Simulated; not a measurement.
SrZrO3 built on the cubic perovskite prototype at its r2SCAN geometry. One HSE06 run serves as the base. The settings are then varied one at a time, some on purpose to values that make no sense. Doubtful ones may also carry a cap on iterations. All numbers are computed, and spin polarisation is off unless an edit sets a moment.

Base input:
```yaml
crystal:
  lattice:
    - [4.1476701619, 0.0, 0.0]
    - [0.0, 4.1476701619, 0.0]
    - [0.0, 0.0, 4.1476701619]
  atoms:
    - { symbol: Sr, position: [0.0, 0.0, 0.0] }
    - { symbol: Zr, position: [0.5, 0.5, 0.5] }
    - { symbol: O, position: [0.5, 0.5, 0.0] }
    - { symbol: O, position: [0.5, 0.0, 0.5] }
    - { symbol: O, position: [0.0, 0.5, 0.5] }
kpoints:
  mp_grid: { grid: [4, 4, 4] }
hamiltonian:
  xc: hse06
scf:
  occupations: { method: fixed }
  n_extra_bands: 5
output:
  forces: true
  stress: true
  eigenvalues: true
  write_density: true
  write_potential: true
  elf: true
  volumetric_format: npy
```

Base results:
```
Basis set: ecut = 420 eV, 1365 PW (Γ)
Symmetry: 48 space group operations
Space group: Pm-3m (ITA 221)
k-points: 10 of 64
Exchange kernel: α = 0.2500, screened, ω = 0.2079 Å⁻¹, Wigner–Seitz truncation, v(0) = 1037.7770 eV·Å³, q-mesh 4×4×4
hybrid SCF converged: 2 outer / 11 inner (+2 warm-up)
Free energy (F): -9443.684273 eV
Fermi energy:    8.017739 eV
--- Stress (GPa, compression-positive) ---
       -1.258440       0.000000       0.000000
        0.000000      -1.258440       0.000000
        0.000000       0.000000      -1.258440
  P = ⅓ Tr σ = -1.2584 GPa (-12.584 kbar)
--- Band table (eV; the first three rows and the last of 10) ---
  k-point 0: bands = […, 6.9284, 6.9284, 6.9284, 7.6154, 7.6154, 7.6154, 12.8788, 12.8788, 12.8788, 14.1062, …]
  k-point 1: bands = […, 6.3044, 6.4506, 6.4506, 6.5977, 7.5046, 7.5046, 13.0872, 14.1378, 14.1378, 15.1542, …]
  k-point 2: bands = […, 5.8587, 5.9967, 5.9967, 6.3049, 7.4479, 7.4479, 13.3401, 15.6066, 15.6066, 16.0503, …]
  k-point 9: bands = […, 4.3345, 4.3345, 4.3345, 8.0177, 8.0177, 8.0177, 15.7816, 15.7816, 15.7816, 17.1524, …]
```
The gap over this mesh is 4.861 eV.

Run as `dft run input.yaml --threads 4 --pin off --max-ram 4608MiB --backend cpu --events-out ev --progress --plain --runs-dir out`. It took 20 s on 4 threads of Arm Neoverse N1 (shared host), load about 0.9 per core; peak host memory 1.1 GiB.

Q: Predict the outcome of this edit.
```yaml
scf:
  occupations: { method: fermi_dirac, width: 0.05 }
```

A: Energy, stress and gap stay within 1 meV an atom, 0.1 GPa and 0.005 eV of the base. The width is small against the gap, so it doesn't matter.

Q: Predict the outcome of this edit.
```yaml
hamiltonian:
  xc: { exchange: pbe, correlation: pbe, exx: { coeff: 0.2 } }
```

A: That is 20 % exact exchange, at all ranges, against HSE06's 25 % screened at 0.208 1/Å. The mean stress moves by +0.8 GPa and the gap on the mesh by +0.290 eV (to 5.151). Totals of different functionals aren't comparable.
```
hybrid SCF converged: 2 outer / 10 inner (+2 warm-up)
Free energy (F): -9442.596396 eV
Fermi energy:    7.915111 eV
--- Stress (GPa, compression-positive) ---
       -0.486088       0.000000       0.000000
        0.000000      -0.486088       0.000000
        0.000000       0.000000      -0.486088
  P = ⅓ Tr σ = -0.4861 GPa (-4.861 kbar)
```

The stress of a hybrid is loosely converged in these runs.

The meshes of the hybrids are coarse, so their gaps aren't converged to the digits shown.
